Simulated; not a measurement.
# SnPd3 from its elements: all-electron against pseudopotential results

```
Sn Pd
1.0
     4.03930    0.00000    0.00000
     0.00000    4.03930    0.00000
     0.00000    0.00000    4.03912
Sn Pd
1 3
Direct
  0.00000 0.00000 0.00000
  0.00000 0.50000 0.50000
  0.50000 0.00000 0.50000
  0.50000 0.50000 0.00000
```

The cell comes from a relaxation on PAW files under the same functional, begun from a database entry that needn't be the ground state.

Level of theory: DFT with PBE, scalar-relativistic, in the program; a Γ-centred 9×9×10 k mesh, Fermi–Dirac smearing of 0.05 eV, no spin polarisation. LAPW: all electrons, basis error target 0.5 meV/atom; PAW: frozen-core files, cutoff 420 eV; crystal datasets: all electrons, by PAW datasets that the program makes for each cell.

The elements are taken as Pd fcc, Sn alpha-Sn, each relaxed on PAW files under the same functional and computed by the same method as the compound; zero-point and thermal terms are left out.

Spin–orbit coupling is left out, which matters for the heavy atoms.

Give the formation energy by each method, with the residual pressure at this cell and the LAPW gap.



| method | ΔE(formation) (eV/atom) | P at this cell (GPa) | gap (eV) |
| --- | --- | --- | --- |
| LAPW | -0.506 | -0.07 | 0.00 |
| PAW | -0.506 | 0.01 | – |
| crystal datasets | -0.506 | -0.06 | – |

Give the LAPW value for one formula unit in kJ/mol.

-0.506 eV/atom × 4 atoms × 96.485 kJ/(mol·eV) = -195.3 kJ/mol, at zero temperature and without zero-point motion.

Run times: 3 timed runs behind this (inputs of 4 atoms) took 13 s to 2.9 min of wall time each, on one thread of Arm Neoverse V2. Launch command: `dft run input.yaml --threads 1 --pin off --max-ram 3072MiB --backend cpu --events-out ev --progress --plain --runs-dir out`. The hosts were shared, so the times are rough. The program was a development build.
